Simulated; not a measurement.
A trial cell of SiP5, before relaxation:

```xyz
6
Lattice="3.5000 0.0000 0.0000 -1.7500 3.0311 0.0000 0.0000 0.0000 10.3500" Properties=species:S:1:pos:R:3 pbc="T T T"
Si    0.0000    0.0000    2.3495
P     0.0000    2.0207    4.5540
P     1.7500    1.0104    5.7960
P     1.7500    1.0104    1.0971
P     0.0000    0.0000    8.0006
P     0.0000    2.0207    9.2529
```

Method: DFT PBE, scalar-relativistic, plane waves, PAW. Cutoff 420 eV, Gaussian smearing, Γ-centred meshes. Cell and atoms relax first on a coarse mesh, the cell is then made exact in the group found at 0.06 to 0.08 Å, and last on a converged mesh; the steps can't lower the symmetry of their start. No spin polarisation.

A guess keeps its type if space group and coordination stay and the shape of the cell changes little (axis ratios within about 15 %, angles within 6°); the volume may change.

Task: Does it keep its structure type, or change into something else?

Result: It keeps its type. The symmetry stays P3m1 (No. 156). The volume per atom shrinks by 7.8 %, from 18.3 to 16.9 Å³. The shortest distance goes from 2.37 Å (P–P) to 2.27 Å (Si–P). The ratio c/a of the conventional cell changes by a factor of 0.96. Counting neighbours within 15 % of an atom's shortest distance, the start has P 3, Si 3 and the end P 3, Si 3.

The last run used a 12×12×4 mesh (in the run's order of axes) for its 6-atom cell and Gaussian smearing of 0.10 eV. Weakly bound directions are ill-defined at this level, which has no dispersion term. An odd number of electrons in the primitive cell allows no gap without spin; a larger cell or a magnetic state could open one. The cell is a metal run without spin; a magnetic state may lie lower. Symmetry constrained the relaxation, so the result can be a saddle point. Another cell of the same search, in P-3m1, lies 56 meV/atom lower, so this cell isn't the stable form at this level.

Cost: 3 of the runs behind this (PBE cell relaxation; inputs of 6 to 12 atoms) took 32 s to 4 min of wall time each, on one thread of Intel Xeon at 2.5 GHz (Skylake/Cascade Lake). Launch command: `dft run input.yaml --threads 1 --pin off --max-ram 2560MiB --backend cpu --events-out ev --progress --plain --runs-dir out`. The hosts were shared with other jobs. The program was a development build.
